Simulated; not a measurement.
**InF (R3m) at 2 levels of theory**

One geometry, relaxed with PBE; plane waves with PAW potentials, scalar-relativistic. No spin polarisation. Gaps are the least over mesh and band path; pressure is positive in compression.

```cif
data_structure
_symmetry_space_group_name_H-M 'R3m:H'
_symmetry_Int_Tables_number 160
_cell_length_a 3.6398
_cell_length_b 3.6398
_cell_length_c 13.3160
_cell_angle_alpha 90.000
_cell_angle_beta 90.000
_cell_angle_gamma 120.000
_cell_volume 152.78
loop_
_atom_site_label
_atom_site_type_symbol
_atom_site_symmetry_multiplicity
_atom_site_Wyckoff_symbol
_atom_site_fract_x
_atom_site_fract_y
_atom_site_fract_z
_atom_site_occupancy
In1 In 3 a 0.00000 0.00000 0.24349 1
F1 F 3 a 0.00000 0.00000 0.00526 1
```

| level | cutoff (eV) | k mesh | gap (eV) | pressure (GPa) |
| --- | --- | --- | --- | --- |
| PBE | 420 | 12×12×12 | 1.58 | 0.0 |

Problem. What comes out on the same cell with LDA?

Solution.
```json
{"level": "LDA", "cutoff (eV)": "420", "k mesh": "12×12×12", "gap (eV)": "1.55", "pressure (GPa)": "-3.7"}
```

The cell holds layers, chains or molecules and no dispersion correction was added, so their binding is poorly described.

It was reached by relaxing an invented guess, and it needn't be the stable form of this composition.

Wall-clock times with 2 atoms in the input, where recorded: LDA single point, 64 s; PBE single point, 68 s; PBE cell relaxation, 2.2 min. They ran on one thread of Arm Neoverse V1. This isn't a like-for-like benchmark. The hosts were shared with other jobs. The program was a development build.
